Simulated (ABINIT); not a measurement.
Set up this calculation in ABINIT 10.8.3 (patched build), as the native input.

```
Task                      : single point
Functional                : PBEsol
Potentials or basis       : JTH PAW PBE v2.0
Cutoff                    : 707 eV
k mesh                    : 10 × 10 × 10
Occupations               : fermi-dirac, width 0.05 eV
Spin                      : collinear spin, ferromagnetic start
Starting moments          : [3.0, 0.0] μB
Hubbard terms             : Cr d U = 6 eV
Double counting (usepawu) : 1
Fine-grid cutoff          : 1306.15 eV
```

Crystal: CrN.

```
CELL_PARAMETERS angstrom
2.60648 0.00000 0.00000
0.00000 2.60648 0.00000
0.00000 0.00000 2.60648
ATOMIC_POSITIONS crystal
Cr 0.00000 0.00000 0.00000
N 0.50000 0.50000 0.50000
```

The cell comes from a database or a generator and needn't be the stable form of this composition.

The input as run:

run.abi

```
# Pseudopotentials
pp_dirpath "./"
pseudos "Cr.GGA_PBE-JTH.xml, N.GGA_PBE-JTH.xml"

# Structure
acell 3*1.0
rprim
     4.9255290596     0.0000000000     0.0000000000
     0.0000000000     4.9255290596     0.0000000000
     0.0000000000     0.0000000000     4.9255290596
ntypat 2
znucl 24 7
natom 2
typat 1 2
xred
     0.0000000000     0.0000000000     0.0000000000
     0.5000000000     0.5000000000     0.5000000000

# Plane-wave basis
ecut 26.0
pawecutdg 48.0
pawxcdev 0

# k points
kptopt 1
ngkpt 10 10 10
nshiftk 1
shiftk 0.0 0.0 0.0

# Exchange and correlation
ixc -116133

# Bands and occupations
nband 15
occopt 3
tsmear 0.05 eV

# Spin
nsppol 2
spinat
     0.0000000000     0.0000000000     3.0000000000
     0.0000000000     0.0000000000     0.0000000000

# DFT+U
usepawu 1
lpawu 2 -1
upawu 6.0 0.0 eV
jpawu 0.0 0.0 eV

# SCF cycle
nstep 100
tolvrs 1.0e-9

# Output
iomode 3
prtwf 0
prtden 0
prteig 0
prtebands 0
enunit 2
```

Potentials or basis: JTH PAW PBE v2.0.

The run is started by

```bash
$ abinit run.abi > log 2>&1
```

Results of the run:

```
Pressure                                              : 14.6 GPa
Band gap on the k mesh                                : none (metal or under the smearing width)
Net moment                                            : 3.01 μB per cell
Site moments                                          : Cr +3.34; N -0.38 μB
Valence electrons inside the program's atomic spheres : Cr 12.12; N 2.51
```

Caveat: the PAW data sets were made with another functional, which shifts forces and pressure a little; a cell with one magnetic atom can't hold antiferromagnetic order, which such compounds often take.

It took 66 s on 1 thread of Arm Neoverse V2, on a shared host, peak memory 0.14 GiB.
